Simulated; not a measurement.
input.yaml

```yaml
crystal:
  lattice:
    - [14.0, 0.0, 0.0]
    - [0.0, 14.4, 0.0]
    - [0.0, 0.0, 14.8]
  atoms:
    - { symbol: Lu, position: [0.5, 0.5, 0.5], spin: 1.0 }
  symmetry: { detect: false, time_reversal: true }
hamiltonian:
  xc: pbe
  pseudopotentials:
    kind: paw
    paw:
      Lu: "pseudopotentials/Lu.paw"
basis:
  ecutwfc: 420
  fft_grid_basis: typed
kpoints:
  mp_grid: { grid: [1, 1, 1], shift: [0, 0, 0] }
magnetization:
  spin_polarized: true
scf:
  occupations: { method: fermi_dirac, width: 0.01 }
```

and its output:

```
Engine: dft, aarch64-unknown-linux-gnu
Pseudopotentials: kind: paw
Pseudopotential: Lu, paw, valence charge 25, recommended cutoff 420 eV (normal) 
Functional definition: PBE
  parameter kappa = 0.804
  parameter beta = 0.06672455060314922
  exchange = pbe_x(kappa = kappa, mu = beta*pi^2/3)
  correlation = pbe_c(beta = beta)
Crystal: 1 atoms, lattice volume = 2983.680 Å³
Basis set: ecut = 420 eV, 58327 PW (Γ)
Bands: 17, of which v1, the nominal top of the filled ones, is band 13 counted from 1 (12 counted from 0)
Symmetry: 1 space group operations
k-points: 1
Non-local potential: Lu, projectors of the file, l = 0: 3, l = 1: 2, l = 2: 2, l = 3: 3
PAW form: soft (Blöchl's): semilocal exchange-correlation on the pseudo side does not see the compensation charge
PAW one-centre angular grid: Lu, 590 points (default); XC on 64 Gauss nodes
Initial density: superposition of atomic densities (neutral atoms: chi_scale 0, normalization atom)
Starting moments: Σ|m| = 1 μB on 1 of 1 site
Initial wavefunctions: pseudopotential atomic-orbital guess
Functional: x = pbe(κ = 0.804, μ = 0.2195149727645171), c = pbe(β = 0.06672455060314922)
iter 1 solved again at ethr=2.69e-4 eV; its pass at ethr=3.10e-3 eV (dr2=6.74e-2 eV) is discarded
SCF iter   1: F=—  HF=-14728.094024 eV  |F-HF|=—  |Δ(HF+E_count)|=         —  Δρ=2.10e-3 (↑2.10e-3 ↓7.92e-4)  dr2=6.77e-2  dr2_m=3.63e-2  M=1.000 μB ∫|m|=1.001 μB  β_m=0.30  ethr=2.69e-4  ⟨swp⟩=1.0  Hψ=432  notcnv=0
Mixer restart at iter 1: flushing history
automatic band count: the SCF goes on with 21 bands, as 17 were too few: the levels above may hold too much charge
spin=Collinear: Resta preconditioning applied to the charge; magnetization (m = ρ↑ − ρ↓) channel mixes plain (no charge-response kernel on spin).
SCF iter   2: F=—  HF=-14728.132646 eV  |F-HF|=—  |Δ(HF+E_count)|=   3.86e-2  Δρ=1.56e-3 (↑1.56e-3 ↓4.46e-4)  dr2=3.27e-2  dr2_m=2.01e-2  M=1.000 μB ∫|m|=1.002 μB  β_m=0.60  ethr=2.69e-4  ⟨swp⟩=3.5  Hψ=80  notcnv=0
SCF iter   3: F=—  HF=-14728.219752 eV  |F-HF|=—  |Δ(HF+E_count)|=         —  Δρ=2.76e-3 (↑2.76e-3 ↓3.62e-4)  dr2=2.20e-1  dr2_m=5.17e-2  M=1.000 μB ∫|m|=1.017 μB  β_m=1.00  ethr=1.31e-4  ⟨swp⟩=3.5  Hψ=113  notcnv=0  defer=1  κ⁻¹=1.0e0(r=1)
SCF iter   4: F=—  HF=-14728.251727 eV  |F-HF|=—  |Δ(HF+E_count)|=   3.20e-2  Δρ=7.01e-4 (↑5.29e-4 ↓7.01e-4)  dr2=4.57e-2  dr2_m=1.64e-3  M=1.000 μB ∫|m|=1.091 μB  β_m=0.60  ethr=2.00e-4  ⟨swp⟩=4.0  Hψ=108  notcnv=0  defer=1
SCF iter   5: F=—  HF=-14728.244161 eV  |F-HF|=—  |Δ(HF+E_count)|=   7.57e-3  Δρ=3.34e-4 (↑3.34e-4 ↓3.34e-4)  dr2=4.92e-3  dr2_m=1.58e-3  M=1.000 μB ∫|m|=1.154 μB  β_m=0.58  ethr=1.83e-4  ⟨swp⟩=3.0  Hψ=112  notcnv=0  defer=2
SCF iter   6: F=—  HF=-14728.245510 eV  |F-HF|=—  |Δ(HF+E_count)|=   1.35e-3  Δρ=1.56e-4 (↑1.56e-4 ↓1.51e-4)  dr2=2.22e-4  dr2_m=5.72e-4  M=1.000 μB ∫|m|=1.181 μB  β_m=0.64  ethr=1.97e-5  ⟨swp⟩=3.0  Hψ=105  notcnv=0  defer=2
SCF iter   7: F=—  HF=-14728.248320 eV  |F-HF|=—  |Δ(HF+E_count)|=   2.81e-3  Δρ=1.02e-4 (↑8.00e-5 ↓1.02e-4)  dr2=1.26e-4  dr2_m=2.06e-4  M=1.000 μB ∫|m|=1.207 μB  β_m=0.82  ethr=8.87e-7  ⟨swp⟩=3.0  Hψ=95  notcnv=0  defer=2
SCF iter   8: F=—  HF=-14728.249968 eV  |F-HF|=—  |Δ(HF+E_count)|=   1.65e-3  Δρ=2.76e-5 (↑2.34e-5 ↓2.76e-5)  dr2=1.02e-5  dr2_m=1.60e-5  M=1.000 μB ∫|m|=1.239 μB  β_m=0.91  ethr=5.04e-7  ⟨swp⟩=4.0  Hψ=99  notcnv=0  defer=2
SCF iter   9: F=—  HF=-14728.250106 eV  |F-HF|=—  |Δ(HF+E_count)|=   1.39e-4  Δρ=4.31e-6 (↑4.31e-6 ↓2.96e-6)  dr2=1.54e-6  dr2_m=1.92e-7  M=1.000 μB ∫|m|=1.251 μB  β_m=0.77  ethr=4.07e-8  ⟨swp⟩=3.0  Hψ=84  notcnv=0  defer=2
SCF iter  10: F=—  HF=-14728.250107 eV  |F-HF|=—  |Δ(HF+E_count)|=   8.30e-7  Δρ=1.13e-6 (↑1.13e-6 ↓9.10e-7)  dr2=2.20e-7  dr2_m=4.59e-9  M=1.000 μB ∫|m|=1.252 μB  β_m=0.61  ethr=6.17e-9  ⟨swp⟩=2.0  Hψ=65  notcnv=0  defer=2
SCF iter  11: F=—  HF=-14728.250107 eV  |F-HF|=—  |Δ(HF+E_count)|=   4.99e-8  Δρ=3.77e-7 (↑3.77e-7 ↓1.50e-7)  dr2=3.52e-9  dr2_m=1.15e-9  M=1.000 μB ∫|m|=1.252 μB  β_m=0.66  ethr=4.00e-10  ⟨swp⟩=1.0  Hψ=111  notcnv=0
SCF iter  12: F=-14728.250107 eV  HF=-14728.250107 eV  |F-HF|=1.10e-9  |Δ(HF+E_count)|=   5.18e-9  Δρ=1.44e-7 (↑1.44e-7 ↓5.79e-8)  dr2=3.03e-10  dr2_m=2.02e-10  M=1.000 μB ∫|m|=1.252 μB  ethr=1.41e-11  ⟨swp⟩=2.5  Hψ=76  notcnv=0
SCF 1 converged in 12 iterations: F = -14728.250107 eV  dr2 = 3.03e-10
iteration 12: the least curvature of the free energy that was read at this close is 0.001 (0.110 in the run's own bands): near zero (its residual is 0.002), and the free energy falls along no way that was tried (none was if the reading's last walks met no value under 0.05)
SCF converged after 12 iterations
Magnetization: 1.0000 μB (13.0000 up, 12.0000 down)
Absolute magnetization: 1.2643 μB (∫|ρ↑−ρ↓|, with the PAW one-centre terms)
Spin contamination: 0.0400 ħ² per cell (⟨S²⟩ above its minimum at these occupations)
Per-site moments (μB) at R_I (Å): [(0.9995640175670082, 5.775)]
Free energy (F): -14728.250107 eV
Harris-Foulkes:  -14728.250107 eV  (|F-HF|=1.10e-9)
Internal energy: -14728.250107 eV  (E = F + TS)
E sigma→0 (E₀):  -14728.250107 eV
Fermi energy:    -1.849411 eV
--- Per-component energies (eV) ---
  E_band       = -451.308187
  E_kinetic    = 410.081029
  E_local      = -12948.466796  (includes V_loc(G=0)·N_el)
  E_nonlocal   = 581.767599
  E_hartree    = 5702.735423
  E_xc         = -212.320622
  E_vxc        = -250.336586  (∫ρ·V_xc dr)
  E_paw        = -7375.880653  (= ΣΔE_a)
  E_vpaw       = 350.175667  (= ΣTr[D̂ρ^β])
  E_aug_tail   = 0.000035  (compensation charges beyond the density's cutoff)
  E_ewald      = -886.166123
  E_smearing   = -0.000000  (= −TS)
  E_closure    = -0.000000  (closes the sum)
  Σ components = -14728.250107   (vs F -14728.250107, Δ=0.00e0)
--- Band table (eV) ---
  k-point 0 ↑: bands = ["-60.7902", "-31.6344", "-31.4000", "-31.4000", "-9.5059", "-9.4798", "-9.4798", "-9.4034", "-9.4031", "-9.2663", "-9.2663", "-4.5538", "-2.0421", "-1.6561", "-1.6208", "-1.6207", "-1.3448", "-1.2461", "-1.2447", "-1.1078", "-0.1426"]
  k-point 0 ↓: bands = ["-60.5746", "-31.5763", "-30.9578", "-30.9577", "-9.4691", "-9.4484", "-9.4484", "-9.4046", "-9.3020", "-9.1617", "-9.1617", "-4.2205", "-1.4772", "-1.4214", "-1.4214", "-1.2238", "-1.1079", "-0.8040", "-0.8018", "-0.7183", "-0.0441"]
```

Command:

```sh
dft run input.yaml --threads 4 --pin off --max-ram 8192MiB --backend cpu --events-out ev --progress --plain --runs-dir out
```

On 4 threads of Arm Neoverse V1 (shared host) this took about 25 s of wall time and 90 s of CPU time, with 1.6 GiB at the peak.
